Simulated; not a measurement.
# The perfect armchair MoS2 nanoribbon (N = 6, bare edges)

Wanted: the relaxed geometry and the bands of the armchair MoS2 nanoribbon (N = 6, bare edges).

Calculated with an electronic-structure code; DFT PBE, plane waves, PAW; relaxation of a wire's period, in the first sound run; inputs show where later runs differ.

### 1. The structure

The cell holds 18 atoms: 6 Mo and 12 S. Cell: a = 14.950 Å, b = 10.120 Å, c = 5.508 Å, α = 90.0°, β = 90.0°, γ = 90.0°. Vacuum lies along a and b. The structure's axis is c.

### 2. The relaxed wire

Band widths follow the bond lengths, so the wire is relaxed first. The atoms and the third cell vector are free; the box across stays fixed as vacuum. Moments are seeded so that a magnetic state can form if it lies lower. A Fermi-Dirac smearing is set since the result may be a metal. The pressure printed is a third of the stress's trace over the whole box, vacuum included; only the stress along the axis is relaxed.

Contents of input.yaml:

```yaml
crystal:
  lattice:
    - [14.95, 0.0, 0.0]
    - [0.0, 10.12, 0.0]
    - [0.0, 0.0, 5.5079215681]
  atoms:
    - { symbol: Mo, position: [0.234113712, 0.5, 0.0], spin: 0.3 }
    - { symbol: Mo, position: [0.446822742, 0.5, 0.0] }
    - { symbol: Mo, position: [0.659531773, 0.5, 0.0] }
    - { symbol: S, position: [0.234113712, 0.654150198, 0.333333333] }
    - { symbol: S, position: [0.234113712, 0.345849802, 0.333333333] }
    - { symbol: S, position: [0.446822742, 0.654150198, 0.333333333] }
    - { symbol: S, position: [0.446822742, 0.345849802, 0.333333333] }
    - { symbol: S, position: [0.659531773, 0.654150198, 0.333333333] }
    - { symbol: S, position: [0.659531773, 0.345849802, 0.333333333] }
    - { symbol: Mo, position: [0.340468227, 0.5, 0.5] }
    - { symbol: Mo, position: [0.553177258, 0.5, 0.5] }
    - { symbol: Mo, position: [0.765886288, 0.5, 0.5], spin: 0.3 }
    - { symbol: S, position: [0.340468227, 0.654150198, 0.833333333] }
    - { symbol: S, position: [0.340468227, 0.345849802, 0.833333333] }
    - { symbol: S, position: [0.553177258, 0.654150198, 0.833333333] }
    - { symbol: S, position: [0.553177258, 0.345849802, 0.833333333] }
    - { symbol: S, position: [0.765886288, 0.654150198, 0.833333333] }
    - { symbol: S, position: [0.765886288, 0.345849802, 0.833333333] }
magnetization:
  spin_polarized: true
kpoints:
  mp_grid: { grid: [1, 1, 15] }
scf:
  occupations: { method: fermi_dirac, width: 0.05 }
hamiltonian:
  xc: pbe
relax:
  cell: { fix: [a, b, alpha, beta, gamma] }
  max_steps: 60
```

On the command line:

```bash
> dft run input.yaml --threads 8 --pin off --max-ram 16384MiB --backend cpu --events-out ev --progress --plain --runs-dir out
```

Numbers of over 12 decimals in the logs are rounded to 6 here.

What it wrote:

```text
Engine: dft, aarch64-unknown-linux-gnu
Pseudopotentials: kind: paw
Pseudopotential: Mo, paw, valence charge 14, recommended cutoff 420 eV (normal), Mo.paw
Pseudopotential: S, paw, valence charge 6, recommended cutoff 420 eV (normal), S.paw
Functional definition: PBE
  parameter kappa = 0.804
  parameter beta = 0.066725
  exchange = pbe_x(kappa = kappa, mu = beta*pi^2/3)
  correlation = pbe_c(beta = beta)
Crystal: 18 atoms, lattice volume = 833.315 Å³
Basis set: ecut = 420 eV, 16231 PW (Γ), exchange–correlation on 200×144×80 points (8 copies of the dense FFT grid, shifted against one another)
Bands: 97, of which v1, the nominal top of the filled ones, is band 78 counted from 1 (77 counted from 0)
Symmetry: 4 space group operations
Space group: Pmc21 (ITA 26), of the structure as read, at distance tolerance 9.4e-5 Å
Magnetic group: BNS 26.66 (UNI 164), of the structure as read, at distance tolerance 9.4e-5 Å
k-points: 8 of 15 (time reversal used)
Non-local potential: Mo, projectors of the file, l = 0: 3, l = 1: 2, l = 2: 2, l = 3: 1
Non-local potential: S, projectors of the file, l = 0: 2, l = 1: 2, l = 2: 2
PAW form: soft (Blöchl's): semilocal exchange-correlation on the pseudo side does not see the compensation charge
PAW one-centre angular grid: Mo, 590 points (default); XC on 64 Gauss nodes
PAW one-centre angular grid: S, 110 points (default); XC on 64 Gauss nodes
Initial density: superposition of atomic densities (neutral atoms: chi_scale 0, normalization atom)
Starting moments: Σ|m| = 0.6 μB on 2 of 18 sites
Initial wavefunctions: pseudopotential atomic-orbital guess
Functional: x = pbe(κ = 0.804, μ = 0.219515), c = pbe(β = 0.066725)
SCF iter   1: F=—  HF=-40577.966667 eV  |F-HF|=—  |Δ(HF+E_count)|=         —  Δρ=2.91e-2 (↑2.91e-2 ↓2.82e-2)  dr2=4.82e1  dr2_m=9.08e-3  M=0.129 μB ∫|m|=0.545 μB  β_m=0.30  ethr=3.10e-3  ⟨swp⟩=8.1  Hψ=6870  notcnv=0
Mixer restart at iter 1: flushing history
preconditioner: auto → LDOS  [metal: Δε(μ)=0.085 eV  Ē_g=7.898 eV  σ=0.050 eV  W_gap=0.40  n_scr=116 (ndim 8)  ℏωp=13.4 eV  f_vac=0.508  D(μ)=2.43/eV (n_scr^D=4)]
spin=Collinear: LDOS preconditioning applied to the charge; magnetization (m = ρ↑ − ρ↓) channel mixes plain (no charge-response kernel on spin).
SCF iter   2: F=—  HF=-40569.508088 eV  |F-HF|=—  |Δ(HF+E_count)|=    8.46e0  Δρ=1.14e-2 (↑1.14e-2 ↓1.09e-2)  dr2=7.93e0  dr2_m=5.54e-3  M=0.043 μB ∫|m|=0.557 μB  β_m=0.33  ethr=3.10e-3  ⟨swp⟩=3.0  Hψ=3431  notcnv=0  defer=87
preconditioner: auto → Resta (q_TF=auto, 2.064 Å⁻¹)  ε∞=4.5  [insulator: Δε(μ)=0.226 eV  Ē_g=7.113 eV  σ=0.050 eV  W_gap=0.80  n_scr=116 (ndim 8)  ℏωp=13.4 eV  f_vac=0.516  D(μ)=0.99/eV (n_scr^D=2)  ε∞_Penn≈4.5  vacuum switching on, ρ_ref=3.7e-3 e/Å³]
spin=Collinear: Resta preconditioning applied to the charge; magnetization (m = ρ↑ − ρ↓) channel mixes plain (no charge-response kernel on spin).
SCF iter   3: F=—  HF=-40568.686879 eV  |F-HF|=—  |Δ(HF+E_count)|=   8.21e-1  Δρ=7.29e-3 (↑7.29e-3 ↓7.28e-3)  dr2=1.85e0  dr2_m=2.41e-3  M=0.069 μB ∫|m|=0.526 μB  β_m=0.42  ethr=3.10e-3  ⟨swp⟩=3.2  Hψ=2568  notcnv=0  defer=72
SCF iter   4: F=—  HF=-40568.362984 eV  |F-HF|=—  |Δ(HF+E_count)|=   3.24e-1  Δρ=3.94e-3 (↑3.87e-3 ↓3.94e-3)  dr2=6.43e-1  dr2_m=9.98e-4  M=0.067 μB ∫|m|=0.477 μB  β_m=0.49  ethr=1.18e-3  ⟨swp⟩=2.9  Hψ=2296  notcnv=0  defer=72
SCF iter   5: F=—  HF=-40568.355601 eV  |F-HF|=—  |Δ(HF+E_count)|=   7.38e-3  Δρ=2.60e-3 (↑2.60e-3 ↓2.56e-3)  dr2=4.92e-1  dr2_m=6.15e-4  M=0.042 μB ∫|m|=0.421 μB  β_m=0.42  ethr=4.12e-4  ⟨swp⟩=3.0  Hψ=2606  notcnv=0  defer=76
SCF iter   6: F=—  HF=-40568.313988 eV  |F-HF|=—  |Δ(HF+E_count)|=   4.16e-2  Δρ=7.75e-4 (↑7.34e-4 ↓7.75e-4)  dr2=2.36e-2  dr2_m=3.96e-4  M=0.046 μB ∫|m|=0.381 μB  β_m=0.52  ethr=3.16e-4  ⟨swp⟩=2.8  Hψ=2160  notcnv=0  defer=80
SCF iter   7: F=—  HF=-40568.318760 eV  |F-HF|=—  |Δ(HF+E_count)|=         —  Δρ=5.87e-4 (↑5.87e-4 ↓5.35e-4)  dr2=6.39e-3  dr2_m=1.59e-3  M=0.020 μB ∫|m|=0.236 μB  β_m=0.52  ethr=1.51e-5  ⟨swp⟩=2.1  Hψ=2441  notcnv=0  defer=80
SCF iter   8: F=—  HF=-40568.319540 eV  |F-HF|=—  |Δ(HF+E_count)|=   7.80e-4  Δρ=3.71e-4 (↑3.71e-4 ↓3.37e-4)  dr2=1.65e-3  dr2_m=7.60e-4  M=0.015 μB ∫|m|=0.185 μB  β_m=0.76  ethr=4.09e-6  ⟨swp⟩=1.8  Hψ=1976  notcnv=0  defer=80
SCF iter   9: F=—  HF=-40568.320163 eV  |F-HF|=—  |Δ(HF+E_count)|=   6.23e-4  Δρ=1.46e-4 (↑1.46e-4 ↓1.27e-4)  dr2=2.86e-4  dr2_m=1.15e-4  M=0.007 μB ∫|m|=0.084 μB  β_m=0.86  ethr=1.06e-6  ⟨swp⟩=2.0  Hψ=2549  notcnv=0  defer=80
SCF iter  10: F=—  HF=-40568.320238 eV  |F-HF|=—  |Δ(HF+E_count)|=   7.49e-5  Δρ=6.75e-5 (↑5.42e-5 ↓6.75e-5)  dr2=1.25e-5  dr2_m=2.65e-5  M=0.003 μB ∫|m|=0.042 μB  β_m=0.93  ethr=1.83e-7  ⟨swp⟩=2.0  Hψ=2771  notcnv=0  defer=80
SCF iter  11: F=—  HF=-40568.320293 eV  |F-HF|=—  |Δ(HF+E_count)|=   5.51e-5  Δρ=3.00e-5 (↑2.77e-5 ↓3.00e-5)  dr2=2.29e-5  dr2_m=4.52e-6  M=0.001 μB ∫|m|=0.018 μB  β_m=0.96  ethr=8.01e-9  ⟨swp⟩=3.0  Hψ=3189  notcnv=0  defer=80
SCF iter  12: F=—  HF=-40568.320298 eV  |F-HF|=—  |Δ(HF+E_count)|=   5.01e-6  Δρ=1.85e-5 (↑1.85e-5 ↓1.55e-5)  dr2=2.58e-5  dr2_m=4.56e-7  M=0.000 μB ∫|m|=0.005 μB  β_m=0.78  ethr=8.01e-9  ⟨swp⟩=2.5  Hψ=2872  notcnv=0  defer=80
SCF iter  13: F=—  HF=-40568.320299 eV  |F-HF|=—  |Δ(HF+E_count)|=   8.76e-7  Δρ=1.21e-5 (↑1.08e-5 ↓1.21e-5)  dr2=1.05e-5  dr2_m=2.78e-7  M=0.000 μB ∫|m|=0.004 μB  β_m=0.64  ethr=8.01e-9  ⟨swp⟩=2.0  Hψ=2759  notcnv=0  defer=80
SCF iter  14: F=—  HF=-40568.320298 eV  |F-HF|=—  |Δ(HF+E_count)|=   5.00e-7  Δρ=5.16e-6 (↑4.00e-6 ↓5.16e-6)  dr2=4.31e-7  dr2_m=1.16e-7  M=0.000 μB ∫|m|=0.003 μB  β_m=0.77  ethr=6.72e-9  ⟨swp⟩=2.0  Hψ=2090  notcnv=0  defer=80
SCF iter  15: F=—  HF=-40568.320299 eV  |F-HF|=—  |Δ(HF+E_count)|=   2.82e-7  Δρ=3.58e-6 (↑3.17e-6 ↓3.58e-6)  dr2=6.16e-7  dr2_m=3.18e-8  M=0.000 μB ∫|m|=0.001 μB  β_m=0.77  ethr=2.76e-10  ⟨swp⟩=2.0  Hψ=2834  notcnv=0  defer=80
SCF iter  16: F=—  HF=-40568.320299 eV  |F-HF|=—  |Δ(HF+E_count)|=   2.42e-9  Δρ=1.74e-6 (↑1.62e-6 ↓1.74e-6)  dr2=7.82e-8  dr2_m=1.55e-8  M=0.000 μB ∫|m|=0.001 μB  β_m=0.79  ethr=2.76e-10  ⟨swp⟩=2.0  Hψ=2148  notcnv=0  defer=80
SCF iter  17: F=—  HF=-40568.320299 eV  |F-HF|=—  |Δ(HF+E_count)|=   2.09e-8  Δρ=9.26e-7 (↑9.26e-7 ↓8.28e-7)  dr2=1.24e-8  dr2_m=4.81e-9  M=0.000 μB ∫|m|=0.000 μB  β_m=0.86  ethr=5.01e-11  ⟨swp⟩=2.0  Hψ=2800  notcnv=0  defer=80
SCF iter  18: F=—  HF=-40568.320299 eV  |F-HF|=—  |Δ(HF+E_count)|=   8.01e-9  Δρ=4.51e-7 (↑3.99e-7 ↓4.51e-7)  dr2=4.14e-9  dr2_m=9.71e-10  M=0.000 μB ∫|m|=0.000 μB  β_m=0.85  ethr=7.97e-12  ⟨swp⟩=2.0  Hψ=2858  notcnv=0  defer=80
[...]
iter 1 solved again at ethr=1.26e-7 eV; its pass at ethr=3.10e-3 eV (dr2=1.96e-4 eV) is discarded
SCF iter   1: F=—  HF=-40569.044052 eV  |F-HF|=—  |Δ(HF+E_count)|=         —  Δρ=5.43e-6 (↑5.43e-6 ↓5.43e-6)  dr2=1.44e-7  dr2_m=5.21e-13  M=-0.000 μB ∫|m|=0.000 μB  β_m=0.65  ethr=1.26e-7  ⟨swp⟩=4.0  Hψ=12298  notcnv=0
spin=Collinear: Resta preconditioning applied to the charge; magnetization (m = ρ↑ − ρ↓) channel mixes plain (no charge-response kernel on spin).
SCF iter   2: F=—  HF=-40569.043668 eV  |F-HF|=—  |Δ(HF+E_count)|=   3.84e-4  Δρ=1.90e-6 (↑1.90e-6 ↓1.90e-6)  dr2=1.95e-8  dr2_m=2.63e-13  M=-0.000 μB ∫|m|=0.000 μB  β_m=0.59  ethr=9.24e-11  ⟨swp⟩=3.2  Hψ=3866  notcnv=0
SCF iter   3: F=—  HF=-40569.043668 eV  |F-HF|=—  |Δ(HF+E_count)|=   1.82e-8  Δρ=5.32e-7 (↑5.32e-7 ↓5.32e-7)  dr2=9.01e-9  dr2_m=1.07e-13  M=-0.000 μB ∫|m|=0.000 μB  β_m=0.60  ethr=1.25e-11  ⟨swp⟩=2.0  Hψ=2784  notcnv=0
SCF iter   4: F=—  HF=-40569.043668 eV  |F-HF|=—  |Δ(HF+E_count)|=  9.24e-10  Δρ=2.62e-7 (↑2.60e-7 ↓2.62e-7)  dr2=5.30e-9  dr2_m=6.27e-14  M=-0.000 μB ∫|m|=0.000 μB  β_m=0.53  ethr=5.77e-12  ⟨swp⟩=2.0  Hψ=2166  notcnv=0
SCF iter   5: F=—  HF=-40569.043668 eV  |F-HF|=—  |Δ(HF+E_count)|=  2.18e-10  Δρ=1.09e-7 (↑1.07e-7 ↓1.09e-7)  dr2=7.99e-10  dr2_m=2.75e-14  M=-0.000 μB ∫|m|=0.000 μB  β_m=0.60  ethr=3.40e-12  ⟨swp⟩=1.1  Hψ=1554  notcnv=0
SCF iter   6: F=—  HF=-40569.043668 eV  |F-HF|=—  |Δ(HF+E_count)|=  3.64e-11  Δρ=5.49e-8 (↑5.49e-8 ↓5.41e-8)  dr2=2.06e-10  dr2_m=1.42e-14  M=-0.000 μB ∫|m|=0.000 μB  β_m=0.50  ethr=1.00e-12  ⟨swp⟩=1.8  Hψ=1565  notcnv=0
SCF iter   7: F=—  HF=-40569.043668 eV  |F-HF|=—  |Δ(HF+E_count)|=    0.00e0  Δρ=1.41e-8 (↑1.41e-8 ↓1.37e-8)  dr2=8.37e-12  dr2_m=8.28e-15  M=-0.000 μB ∫|m|=0.000 μB  β_m=0.53  ethr=1.00e-12  ⟨swp⟩=1.0  Hψ=1552  notcnv=0
SCF iter   8: F=-40569.043668 eV  HF=-40569.043668 eV  |F-HF|=1.89e-10  |Δ(HF+E_count)|=  1.46e-11  Δρ=4.15e-8 (↑4.15e-8 ↓4.04e-8)  dr2=1.72e-10  dr2_m=3.07e-15  M=-0.000 μB ∫|m|=0.000 μB  ethr=1.00e-12  ⟨swp⟩=2.0  Hψ=4035  notcnv=0
the starting moments were not kept: the SCF closed with an absolute magnetisation of 4.2e-7 μB, where they sum to 0.6 μB in size (2 sites). That is at most 0.1 of that sum. Measured as dr2_m measures the in/out step, that magnetisation stands 7.0e-15 eV from none, at or under the dr2_threshold of 1.8e-10 eV: it is no larger than a step whose dr2_m would equal this threshold.
SCF 8 converged in 8 iterations: F = -40569.043668 eV  dr2 = 1.72e-10
relax step   8: F+E_penalty+E_count = -40569.04366752 eV  Δ(F+E_penalty+E_count) = +3.656e-4 eV  max|allowed force component| = 2.260e-3 eV/Å  Δτ_max = 0.0000 Å  P = +0.011 GPa  Ω = 824.293 Å³  fix = [a, b, alpha, beta, gamma]  reactions: a -0.010, b +0.042 GPa  stress off target by 4.56e-4 GPa on what of the cell is left free  SCF on the basis re-selected at this cell (its energy is not comparable with the rows above)  (8 SCF iters)
basis re-selected at this cell: Δ(F+E_penalty+E_count) = +3.656e-4 eV, ΔP = +0.000 GPa vs the last step (what re-selecting the basis moved, of the pressure what is left beyond the Pulay correction that the steps carried, after the strain that the cell walked since its last selection, with what the two solves' SCF thresholds leave and, on support functions, any second-order correction that the steps lacked; it is no m [...]
SCF converged after 8 iterations
Magnetization: -0.0000 μB (78.0000 up, 78.0000 down)
Absolute magnetization: 0.0000 μB (∫|ρ↑−ρ↓|, with the PAW one-centre terms)
Spin contamination: 0.0000 ħ² per cell (⟨S²⟩ above its minimum at these occupations)
Per-site moments (μB) at R_I (Å): [(-5.61204379015117e-8, 0.944659), (2.542261114803064e-9, 0.993243), (3.822978413694324e-8, 0.978615), (9.460930919936264e-9, 0.944659), (9.460930951682297e-9, 0.944659), (-1.9886815422876086e-9, 0.993243), (-1.9886815370193655e-9, 0.993243), (1.1097468494479637e-9, 0.978615), (1.1097468776879315e-9, 0.978615), (3.822978416221605e-8, 0.978615), (2.5422611677189584e-9, 0.993243), (-5.612043796869641e-8, 0.944659), (1.1097468488779757e-9, 0.978615), (1.1097468291241662e-9, 0.978615), (-1.988681534799318e-9, 0.993243), (-1.988681578535087e-9, 0.993243), (9.460930885612995e-9, 0.944659), (9.460930980708129e-9, 0.944659)]
Free energy (F): -40569.043668 eV
Harris-Foulkes:  -40569.043668 eV  (|F-HF|=1.89e-10)
Internal energy: -40569.037522 eV  (E = F + TS)
E sigma→0 (E₀):  -40569.040595 eV
Entropy (-TS):   -0.006145 eV (-0.341 meV/atom)
Fermi energy:    1.033355 eV
--- Per-component energies (eV) ---
  E_band       = -2422.063190
  E_kinetic    = 3923.499291
  E_local      = -42278.221718  (includes V_loc(G=0)·N_el)
  E_nonlocal   = 1198.462696
  E_hartree    = 19035.560606
  E_xc         = -2261.017072
  E_vxc        = -2415.848575  (∫ρ·V_xc dr)
  E_paw        = -26409.935492  (= ΣΔE_a)
  E_vpaw       = -921.076498  (= ΣTr[D̂ρ^β])
  E_aug_tail   = 0.000261  (compensation charges beyond the density's cutoff)
  E_ewald      = 6222.613906
  E_smearing   = -0.006145  (= −TS)
  E_closure    = 0.000000  (closes the sum)
  Σ components = -40569.043668   (vs F -40569.043668, Δ=0.00e0)
--- Forces (eV/Å), atoms counted from 1 ---
  atom   1  Mo    -0.00108302    -0.00000000     0.00137197
  atom   2  Mo    -0.00094287     0.00000000    -0.00005835
  atom   3  Mo    -0.00101825     0.00000000    -0.00075279
  atom   4  S     -0.00054420    -0.00225957     0.00021794
  atom   5  S     -0.00054420     0.00225957     0.00021794
  atom   6  S     -0.00192807     0.00015391     0.00071846
  atom   7  S     -0.00192807    -0.00015391     0.00071846
  atom   8  S     -0.00112267     0.00111489    -0.00121866
  atom   9  S     -0.00112267    -0.00111489    -0.00121866
  atom  10  Mo     0.00101825     0.00000000    -0.00075279
  atom  11  Mo     0.00094287     0.00000000    -0.00005835
  atom  12  Mo     0.00108302    -0.00000000     0.00137197
  atom  13  S      0.00112267     0.00111489    -0.00121866
  atom  14  S      0.00112267    -0.00111489    -0.00121866
  atom  15  S      0.00192807     0.00015391     0.00071846
  atom  16  S      0.00192807    -0.00015391     0.00071846
  atom  17  S      0.00054420    -0.00225957     0.00021794
  atom  18  S      0.00054420     0.00225957     0.00021794
  max |Σ_I F_I| component: 7.39e-6 eV/Å
--- Stress (GPa, compression-positive) ---
       -0.009585      -0.000000       0.000000
       -0.000000       0.042248       0.000000
        0.000000       0.000000       0.000456
  P = ⅓ Tr σ = 0.0110 GPa (0.110 kbar)
--- Relaxed structure (7 steps of the walk, 7 accepted, 1 SCFs on fresh bases) ---
  F+E_penalty+E_count = -40569.04366752 eV   max|allowed force component| = 2.260e-3 eV/Å   (the final SCF, on the basis selected at the relaxed cell)
  cell:  # Å, volume = 824.2934 Å³
    - [14.95, 0.0, 0.0]
    - [0.0, 10.12, 0.0]
    - [0.0, 0.0, 5.448289]
  atoms:
    - { symbol: Mo, position: [0.245663, 0.5, 0.019725] }
    - { symbol: Mo, position: [0.446466, 0.5, -0.00551223] }
    - { symbol: Mo, position: [0.665673, 0.5, 0.0088922] }
    - { symbol: S, position: [0.227663, 0.653541, 0.324522] }
    - { symbol: S, position: [0.227663, 0.346459, 0.324522] }
    - { symbol: S, position: [0.443791, 0.651806, 0.334716] }
    - { symbol: S, position: [0.443791, 0.348194, 0.334716] }
    - { symbol: S, position: [0.658491, 0.658445, 0.329210] }
    - { symbol: S, position: [0.658491, 0.341555, 0.329210] }
    - { symbol: Mo, position: [0.334327, 0.5, 0.508892] }
    - { symbol: Mo, position: [0.553534, 0.5, 0.494488] }
    - { symbol: Mo, position: [0.754337, 0.5, 0.519725] }
    - { symbol: S, position: [0.341509, 0.658445, 0.829210] }
    - { symbol: S, position: [0.341509, 0.341555, 0.829210] }
    - { symbol: S, position: [0.556209, 0.651806, 0.834716] }
    - { symbol: S, position: [0.556209, 0.348194, 0.834716] }
    - { symbol: S, position: [0.772337, 0.653541, 0.824522] }
    - { symbol: S, position: [0.772337, 0.346459, 0.824522] }
```

The job ended after 3 min (8 threads of Arm Neoverse V2, shared host; peak memory 3.3 GiB).

Step by step:

```csv
step,energy less that of the first step (eV),largest force component (eV/Å),pressure (GPa),volume (Å³)
1,0.0000,1.8590,-1.22,833.32
2,-0.6412,0.7344,0.32,822.19
3,-0.7027,0.2597,0.03,823.42
4,-0.7197,0.1585,0.03,822.84
5,-0.7226,0.0634,-0.02,824.24
6,-0.7237,0.0111,0.02,823.89
7,-0.7237,0.0023,0.01,824.29
8*,-0.7234,0.0023,0.01,824.29
```

Relaxation steps marked * repeat the geometry before them on a plane-wave basis chosen anew for their cell, so energy and pressure can jump there.

The run keeps the 4 symmetry operations that it works with, so distortions that break them were not tested.

```csv
cell as run,before,after,change
c (Å),5.508,5.448,-1.1 %
```

The atoms that moved most (Å, along periodic axes as changes of fractional coordinates times the final cell, across vacuum about the mean position):

```csv
atom,dx,dy,dz,length
Mo12,-0.173,0.000,0.107,0.203
Mo1,0.173,0.000,0.107,0.203
S4,-0.096,-0.006,-0.048,0.108
S5,-0.096,0.006,-0.048,0.108
S17,0.096,-0.006,-0.048,0.108
S18,0.096,0.006,-0.048,0.108
Mo3,0.092,0.000,0.048,0.104
Mo10,-0.092,0.000,0.048,0.104
```

Numbers from this step:

```
energy at zero smearing    : -40569.0406 eV
cell length along the wire : 5.448 Å
```

The cell's length comes to 5.448 Å with no moment.

[end of part 1 of 4]

[Logs are printed without paths, hosts, clocks, repeated set-up lines and the standing remarks that a program may print on its own settings, such as how far it seeks lower states.]

[Hosts, paths, dates, database ids (printed as entryN), source tags and the programs' standing remarks are cut or masked in the printed files.]
